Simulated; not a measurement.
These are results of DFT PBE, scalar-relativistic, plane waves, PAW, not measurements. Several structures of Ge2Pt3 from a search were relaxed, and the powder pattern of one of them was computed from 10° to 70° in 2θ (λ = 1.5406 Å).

Cu Kα1 powder pattern (kinematic, no thermal factors).
2θ (°) (relative intensity): 13.68 (5), 24.53 (28), 28.19 (61), 34.96 (36), 37.22 (91), 37.70 (100), 41.87 (26), 45.08 (48), 49.12 (38), 50.28 (58), 55.65 (3), 56.71 (6), 58.63 (17), 62.88 (5), 64.19 (38), 67.43 (26), 68.55 (16)

Question: Which structure gives it?
A.

```cif
data_structure
_symmetry_space_group_name_H-M 'R32:H'
_symmetry_Int_Tables_number 155
_cell_length_a 6.4017
_cell_length_b 6.4017
_cell_length_c 7.9454
_cell_angle_alpha 90.000
_cell_angle_beta 90.000
_cell_angle_gamma 120.000
_cell_volume 281.99
loop_
_atom_site_label
_atom_site_type_symbol
_atom_site_symmetry_multiplicity
_atom_site_Wyckoff_symbol
_atom_site_fract_x
_atom_site_fract_y
_atom_site_fract_z
_atom_site_occupancy
Ge1 Ge 6 c 0.33333 0.66667 0.90985 1
Pt1 Pt 9 e 0.06966 0.66667 0.16667 1
```

B.

```cif
data_structure
_symmetry_space_group_name_H-M 'R-3c:H'
_symmetry_Int_Tables_number 167
_cell_length_a 7.0232
_cell_length_b 7.0232
_cell_length_c 11.8551
_cell_angle_alpha 90.000
_cell_angle_beta 90.000
_cell_angle_gamma 120.000
_cell_volume 506.41
loop_
_atom_site_label
_atom_site_type_symbol
_atom_site_symmetry_multiplicity
_atom_site_Wyckoff_symbol
_atom_site_fract_x
_atom_site_fract_y
_atom_site_fract_z
_atom_site_occupancy
Ge1 Ge 12 c 0.33333 0.66667 0.54560 1
Pt1 Pt 18 e 0.66667 0.63546 0.08333 1
```

C.

```cif
data_structure
_symmetry_space_group_name_H-M 'P-4m2'
_symmetry_Int_Tables_number 115
_cell_length_a 3.6267
_cell_length_b 3.6267
_cell_length_c 6.4682
_cell_angle_alpha 90.000
_cell_angle_beta 90.000
_cell_angle_gamma 90.000
_cell_volume 85.07
loop_
_atom_site_label
_atom_site_type_symbol
_atom_site_symmetry_multiplicity
_atom_site_Wyckoff_symbol
_atom_site_fract_x
_atom_site_fract_y
_atom_site_fract_z
_atom_site_occupancy
Ge1 Ge 2 g 0.50000 0.00000 0.25395 1
Pt1 Pt 1 a 0.00000 0.00000 0.00000 1
Pt2 Pt 2 g 0.50000 0.00000 0.63713 1
```

Answer: C. Its strongest line, at 2θ = 37.70°, has d = λ/(2 sin θ) = 2.384 Å and is the (1 1 1) reflection of the conventional P-4m2 cell with a = 3.627 Å, c = 6.468 Å. The others have their strongest lines at 27.9° (R32); 34.1° (R-3c). In energy it is the lowest of those shown.

These are computed cells and needn't be stable.

Run times: 3 of the runs behind this (PBE cell relaxation; inputs of 5 to 10 atoms) took 2.2 to 10 min of wall time each, on one thread of Intel Xeon at 2.5 GHz (Skylake/Cascade Lake). Launch command: `dft run input.yaml --threads 1 --pin off --max-ram 2560MiB --backend cpu --events-out ev --progress --plain --runs-dir out`. The hosts were shared, so the times are rough. The program was a development build.
